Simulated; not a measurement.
Cd started on a Te site in zincblende CdTe, 64 atoms, charge +2

All numbers come from an electronic-structure code (PAW, plane waves, no spin–orbit coupling) at the single k point (¼, ¼, ¼) without its symmetry partners. The atoms were relaxed with PBEsol in a fixed cell; other functionals are single points on those atoms unless said otherwise. The valence top and gap of the host come from its small cell on a dense mesh, with the band extrema sought between the mesh points, lined up by the mean potential, PBEsol gap 0.65 eV, HSE06 gap 1.62 eV. The charge correction uses an assumed dielectric constant of 10.2.

Cell: a = 12.979 Å, b = 12.979 Å, c = 12.979 Å, α = 90.00°, β = 90.00°, γ = 90.00°.

Nearest atoms after relaxation, from the placed atom (for vacancies from the middle of the vacant sites): Cd at 2.99 Å, Cd at 2.99 Å, Cd at 3.00 Å, Te at 3.59 Å, Te at 3.59 Å, Te at 3.59 Å.

Chemical potentials μ are those of reference phases of the elements at zero temperature by the same functional (the usual solids, diamond for C, grey Sn, and the molecules H2, N2, O2, F2, Cl2, Br2 and S8).

```
functional  E(defect) − E(host) − Σ nμ + q·E_VBM (eV)  monopole (eV)  alignment (eV)  formation energy at E_F = VBM (eV)  moment (μB)             wall time, shared host
    PBEsol                                       1.27           0.62           -0.15                                1.74  0 (no spin)  13 s on NVIDIA GB200 (relaxation)
     HSE06                                       0.85           0.62           -0.12                                1.35  0 (no spin)               74 s on NVIDIA GB200
```

How does the monopole term follow by hand for this cubic cell?

q²·α·e²/(4πε₀)/(2εL) with the Madelung constant α = 2.837 and e²/4πε₀ = 14.40 eV·Å: 4 × 2.837 × 14.40 / (2 × 10.2 × 12.979) = 0.62 eV.

HSE06 one-electron levels near the gap (the ten most localised at most), from the host's valence top, not corrected for the charge's images:

```tsv
level (eV)	spin	filling	atoms sharing it	element of the atom with most weight
-0.15	both	2.00	43.5	spread
-0.15	both	2.00	43.5	spread
```

All elements are taken at their own reference at once; growth conditions shift these energies, within the limits that competing phases set.

One k point and a cell of this size can leave errors of several tenths of an eV in such numbers.
